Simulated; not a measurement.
An input:

```yaml
crystal:
  lattice:
    - [0.0, 2.7499407471, 2.7499407471]
    - [2.7499407471, 0.0, 2.7499407471]
    - [2.7499407471, 2.7499407471, 0.0]
  atoms:
    - { symbol: Pd, position: [0.125, 0.125, 0.125] }
    - { symbol: Pd, position: [0.875, 0.875, 0.875] }
hamiltonian:
  xc: r2scan
  pseudopotentials:
    kind: paw
    paw:
      Pd: "pseudopotentials/Pd.paw"
basis:
  ecutwfc: 500
  fft_grid_basis: typed
kpoints:
  mp_grid: { grid: [11, 11, 11], shift: [0, 0, 0] }
magnetization:
  spin_polarized: false
scf:
  occupations: { method: fermi_dirac, width: 0.1 }
  lower_state_search: "off"
output:
  stress: true
```

Output

```
Engine: dft, x86_64-unknown-linux-gnu
Pseudopotentials: kind: paw
Pseudopotential: Pd, paw, valence charge 18, recommended cutoff 500 eV (meta_gga) 
Functional definition: r2SCAN
  parameter k0 = 0.174
  parameter k1 = 0.065
  parameter a1 = 4.9479
  exchange = r2scan_x(k0 = k0, k1 = k1, a1 = a1)
  correlation = r2scan_c
Crystal: 2 atoms, lattice volume = 41.591 Å³
Basis set: ecut = 500 eV, 1067 PW (Γ), exchange–correlation on 120×120×120 points (64 copies of the dense FFT grid, shifted against one another)
Bands: 22, of which v1, the nominal top of the filled ones, is band 18 counted from 1 (17 counted from 0)
Symmetry: 48 space group operations
Space group: Fd-3m (ITA 227), of the structure as read, at distance tolerance 3.5e-5 Å
k-points: 56 of 1331
Non-local potential: Pd, projectors of the file, l = 0: 2, l = 1: 2, l = 2: 2, l = 3: 1
PAW form: soft (Blöchl's): semilocal exchange-correlation on the pseudo side does not see the compensation charge
PAW frozen core: Pd, regenerated for the run's functional (the file was generated under x = pbe(κ = 0.804, μ = 0.2195149727645171), c = pbe(β = 0.06672455060314922))
PAW one-centre angular grid: Pd, 590 points (default); XC on 160 Gauss nodes
Initial density: superposition of atomic densities (neutral atoms: chi_scale 0, normalization atom), corrected by the library's trained network
Initial wavefunctions: pseudopotential atomic-orbital guess
Functional: x = r2scan, c = r2scan; τ floored in thin density (d = 2e-4 eV/Å³)
SCF iter   1: F=-13968.870874 eV  HF=-13968.921049 eV  |F-HF|=5.02e-2  |Δ(HF+E_count)|=         —  Δρ=1.85e-2  dr2=1.14e-1  dr2_τ=2.98e-2  ethr=1.77e-3  ⟨swp⟩=5.2  Hψ=5585  notcnv=0
SCF iter   2: F=-13968.908563 eV  HF=-13968.934156 eV  |F-HF|=2.56e-2  |Δ(HF+E_count)|=   1.31e-2  Δρ=1.04e-2  dr2=3.62e-2  dr2_τ=4.31e-3  ethr=3.16e-4  ⟨swp⟩=2.0  Hψ=2673  notcnv=0
SCF iter   3: F=-13968.928590 eV  HF=-13968.930832 eV  |F-HF|=2.24e-3  |Δ(HF+E_count)|=   3.32e-3  Δρ=2.46e-3  dr2=2.83e-3  dr2_τ=2.30e-4  ethr=1.01e-4  ⟨swp⟩=2.0  Hψ=2240  notcnv=0
SCF iter   4: F=-13968.930221 eV  HF=-13968.930315 eV  |F-HF|=9.44e-5  |Δ(HF+E_count)|=   5.17e-4  Δρ=5.53e-4  dr2=1.88e-4  dr2_τ=3.91e-6  ethr=7.86e-6  ⟨swp⟩=2.6  Hψ=2054  notcnv=0
SCF iter   5: F=-13968.930306 eV  HF=-13968.930310 eV  |F-HF|=3.39e-6  |Δ(HF+E_count)|=   5.46e-6  Δρ=1.00e-4  dr2=4.24e-6  dr2_τ=1.80e-7  ethr=5.21e-7  ⟨swp⟩=2.0  Hψ=1960  notcnv=0
SCF iter   6: F=-13968.930318 eV  HF=-13968.930318 eV  |F-HF|=6.77e-9  |Δ(HF+E_count)|=   8.54e-6  Δρ=5.04e-6  dr2=6.49e-9  dr2_τ=2.04e-9  ethr=2.78e-10  ⟨swp⟩=3.1  Hψ=5348  notcnv=0
SCF iter   7: F=-13968.930318 eV  HF=-13968.930318 eV  |F-HF|=5.46e-11  |Δ(HF+E_count)|=   9.17e-9  Δρ=6.79e-7  dr2=8.94e-11  dr2_τ=4.96e-11  ethr=1.80e-11  ⟨swp⟩=2.0  Hψ=3713  notcnv=0
SCF 1 converged in 7 iterations: F = -13968.930318 eV  dr2 = 8.94e-11
SCF converged after 7 iterations
Free energy (F): -13968.930318 eV
Harris-Foulkes:  -13968.930318 eV  (|F-HF|=5.46e-11)
Internal energy: -13968.769533 eV  (E = F + TS)
E sigma→0 (E₀):  -13968.849925 eV
Entropy (-TS):   -0.160785 eV (-80.393 meV/atom)
Fermi energy:    12.692562 eV
--- Per-component energies (eV) ---
  E_band       = -566.887732
  E_kinetic    = 1034.913127
  E_local      = -5098.444865  (includes V_loc(G=0)·N_el)
  E_nonlocal   = 436.740670
  E_hartree    = 2093.986312
  E_xc         = -319.533510
  E_vxc        = -463.879815  (∫ρ·V_xc dr)
  E_paw        = -7545.969543  (= ΣΔE_a)
  E_vpaw       = -698.608551  (= ΣTr[D̂ρ^β])
  E_aug_tail   = 0.000217  (compensation charges beyond the density's cutoff)
  E_vtau       = 34.419208  (kinetic-family band-sum trace: ∫τ·v_τ [+ j·A + Jᵃ·Aᵃ] dr)
  E_ewald      = -4569.557767
  E_core_change = -0.904173  (= ΣΔE_core)
  E_smearing   = -0.160785  (= −TS)
  E_closure    = -0.000000  (closes the sum)
  Σ components = -13968.930318   (vs F -13968.930318, Δ=0.00e0)
--- Stress (GPa, compression-positive) ---
       13.837244       0.000000       0.000000
        0.000000      13.837244       0.000000
       -0.000000       0.000000      13.837244
  P = ⅓ Tr σ = 13.8372 GPa (138.372 kbar)
```

Command:

```sh
dft run input.yaml --threads 1 --pin off --max-ram 3584MiB --backend cpu --events-out ev --progress --plain --runs-dir out
```

On 1 thread of Intel(R) Xeon(R) Platinum 8259CL CPU @ 2.50GHz (Skylake/Cascade Lake) (shared host) this took about 9.2 s of wall time and 9.2 s of CPU time.
